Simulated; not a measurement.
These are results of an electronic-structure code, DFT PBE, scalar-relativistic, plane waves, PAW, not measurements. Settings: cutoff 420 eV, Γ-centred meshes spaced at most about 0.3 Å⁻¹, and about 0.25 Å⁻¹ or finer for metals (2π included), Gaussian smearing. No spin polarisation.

Temperature and zero-point effects are left out.

**Question.** Which of these relaxed structures of NaSr2 is the lowest in energy?
A.

```
Na Sr
1.0
     4.20260    0.00000    0.00000
    -2.10130    3.63956    0.00000
     0.00000    0.00000   19.90842
Na Sr
2 4
Cartesian
  0.0000 2.4264 7.4642
  2.1013 1.2132 17.4184
  0.0000 2.4264 0.7545
  2.1013 1.2132 10.7088
  0.0000 0.0000 4.2240
  0.0000 0.0000 14.1782
```

B.

```
Na Sr
1.0
     0.00000    4.37407    4.37407
     4.37407    0.00000    4.37407
     4.37407    4.37407    0.00000
Na Sr
1 2
Direct
  0.00000 0.00000 0.00000
  0.75000 0.75000 0.75000
  0.25000 0.25000 0.25000
```

**Answer.** A. The other, B, lies 180 meV/atom higher. Forms: A P6_3mc; B fluorite type, Fm-3m. Counting all near atoms (those within 1.25 times the shortest distance at each site; a plus sign parts nearer from farther groups): A has Na 12, Sr 12; B has Na 8, Sr 4+6. Both come from invented guesses. The lowest form computed isn't among them: it has Na and Sr ordered on bcc sites, space group I4/mmm (No. 139), 49.1 Å³/atom and lies 37 meV/atom below the best shown. Even the lowest of the cells shown lies +0.05 eV/atom against the elements.

Cells relaxed within their symmetry can be saddle points. Some candidate types were left out of the draw beforehand, so a known form may be missing.
